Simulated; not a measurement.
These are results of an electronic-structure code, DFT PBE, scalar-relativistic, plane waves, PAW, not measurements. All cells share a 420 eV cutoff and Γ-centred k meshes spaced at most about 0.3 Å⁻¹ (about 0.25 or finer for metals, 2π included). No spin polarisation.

Each guess is relaxed in cell and atoms at zero pressure, on a coarse mesh first where it starts far from rest and then on a converged one. The steps can't lower the symmetry of the start, but it can rise. Energies are static (0 K, no zero-point motion).

Two unrelaxed guesses for Zn4SiN:

A.

```xyz
6
Lattice="4.0203 0.0000 0.0000 0.0000 4.0203 0.0000 0.0000 0.0000 5.6977" Properties=species:S:1:pos:R:3 pbc="T T T"
Zn    2.0101    0.0000    4.3108
Zn    0.0000    2.0101    1.3869
Zn    2.0101    0.0000    1.3869
Zn    0.0000    2.0101    4.3108
Si    2.0101    2.0101    2.8489
N     0.0000    0.0000    0.0000
```

B.

```xyz
6
Lattice="4.2014 0.0000 0.0000 -2.1007 3.6385 0.0000 0.0000 0.0000 5.3786" Properties=species:S:1:pos:R:3 pbc="T T T"
Zn    0.0000    2.4257    0.0000
Zn    2.1007    1.2128    0.0000
Zn    0.0000    0.0000    1.2158
Zn    0.0000    0.0000    4.1627
Si    0.0000    0.0000    2.6893
N     0.0000    0.0000    0.0000
```

Question: Which guess leads to the lower structure, and by how much?

Answer: A ends lower, by 0.52 eV/atom. A: P4/mmm at 15.3 Å³/atom → P4/mmm at 14.9 Å³/atom; B: P6/mmm at 13.7 Å³/atom → P6/mmm at 21.4 Å³/atom. Counting Si or Zn atoms around N (for each partner element, those within 1.25 times its shortest distance or 1.15 times the sum of covalent radii, where it is the nearest in units of that sum or under 1.3; the shortest distance is added where it is long for a bond), the end of A has N 8 from 2.4 Å and the end of B has N 2. End of A. Conventional cell: a = 3.987 Å, c = 5.609 Å. Zn has 2 N at 2.38 Å, 2 Si at 2.50 Å, 1 Zn at 2.60 Å, 4 Zn at 2.82 Å and 1 Zn at 3.01 Å; around Si lie 8 Zn at 2.50 Å; N is surrounded by 8 Zn at 2.38 Å. End of B. Conventional cell: a = 4.205 Å, c = 8.367 Å. Around Zn on a site of symmetry -6m2 lie 3 N at 2.43 Å, 3 Zn at 2.43 Å and 6 Zn at 3.11 Å; Si has 2 Zn at 2.24 Å; around N lie 2 Zn at 1.94 Å and 6 Zn at 2.43 Å; 1 more site not described.

Ends held by symmetry can be saddle points. Even the lowest of the cells shown lies +0.37 eV/atom against the elements. Some candidate types were left out of the draw beforehand, so a known form may be missing.
